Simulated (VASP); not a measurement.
# BN: MP2 energy, by NBANDSHIGH

BN, F-43m (no. 216), 2 atoms in the cell. HF, MP2; PAW potentials N_GW, B_GW (PBE set).

| NBANDSHIGH | MP2 correlation energy (eV) | Exchange part of the second-order energy (eV) | Total energy in Hartree-Fock (eV) | Total energy in MP2 (eV) | Time (s) |
|---|---|---|---|---|---|
| 8 | -2.219 | 1.262 | -6.326 | -8.546 | 4.6 |
| 16 | -4.096 | 2.286 | -6.326 | -10.423 | 5.0 |
| 28 | -5.125 | 2.902 | -6.326 | -11.452 | 5.1 |
| 44 | -5.662 | 3.218 | -6.326 | -11.988 | 5.0 |
| 64 | -5.931 | 3.367 | -6.326 | -12.257 | 5.0 |
| 100 | -6.106 | 3.460 | -6.326 | -12.432 | 5.3 |

Limits: The primitive cell is sampled at Gamma alone, so every total energy is off by electronvolts; only differences at like settings carry meaning.

## Input of the first row

INCAR.step1:
```
SYSTEM = BN
  ISMEAR = 0
  SIGMA = 0.001
  EDIFF = 1E-6
  PREC = Accurate
  LASPH = .True.
  LREAL = .False.
  LCHARG = .False.
  ISYM = -1
  ENCUT = 450
  GGA = PE
  LWAVE = .True.
  ALGO = Normal
```

INCAR.step2, as INCAR.step1 but for:
```
- EDIFF = 1E-6
- ALGO = Normal
+ EDIFF = 1E-7
+ LHFCALC = .True.
+ AEXX = 1.0
+ ALDAC = 0.0
+ AGGAC = 0.0
+ HFRCUT = -1
+ PRECFOCK = Fast
+ ALGO = All
```

INCAR.step3, as INCAR.step2 but for:
```
- EDIFF = 1E-7
- ALGO = All
+ EDIFF = 1E-8
+ ALGO = Exact
+ NELM = 1
+ NBANDS = 259
```

INCAR.step4, as INCAR.step3 but for:
```
- EDIFF = 1E-8
- ALGO = Exact
- NELM = 1
- NBANDS = 259
+ ALGO = MP2NO
+ LAPPROX = .True.
+ NBANDS = 260
```

INCAR.step5, as INCAR.step4 but for:
```
- ALGO = MP2NO
- LAPPROX = .True.
- NBANDS = 260
+ ALGO = Subrot
+ NELM = 1
+ NBANDS = 8
+ NBANDSHIGH = 8
```

INCAR.step6, as INCAR.step5 but for:
```
- HFRCUT = -1
- LWAVE = .True.
- ALGO = Subrot
- NELM = 1
+ LWAVE = .False.
+ ALGO = MP2
+ LMAXFOCKAE = 4
```

KPOINTS:
```
k-points
0
Gamma
  1 1 1
```

POSCAR:
```
BN
1.0
    0.0000000000      1.8130010000      1.8130010000
    1.8130010000      0.0000000000      1.8130010000
    1.8130010000      1.8130010000      0.0000000000
N B
1 1
Direct
    0.2500000000      0.2500000000      0.2500000000
    0.0000000000      0.0000000000      0.0000000000
```

Commands (each step's output is kept before the next begins):
```
cat potpaw_PBE.64/N_GW/POTCAR potpaw_PBE.64/B_GW/POTCAR > POTCAR
cp INCAR.step1 INCAR
mpirun -np 4 vasp_std > vasp.out
cp INCAR.step2 INCAR
mpirun -np 4 vasp_std > vasp.out
cp INCAR.step3 INCAR
mpirun -np 4 vasp_std > vasp.out
cp INCAR.step4 INCAR
mpirun -np 4 vasp_std > vasp.out
cp WAVECAR.FNO WAVECAR
cp INCAR.step5 INCAR
mpirun -np 4 vasp_std > vasp.out
cp INCAR.step6 INCAR
mpirun -np 4 vasp_std > vasp.out
```

Changes of the last row against the first:
```
(steps 5 and 6)
- NBANDS = 8
- NBANDSHIGH = 8
+ NBANDS = 100
+ NBANDSHIGH = 100
```

VASP 6.6.1 took 4.6 s on 4 cores (Intel Xeon 6975P-C (Granite Rapids)), a shared host.
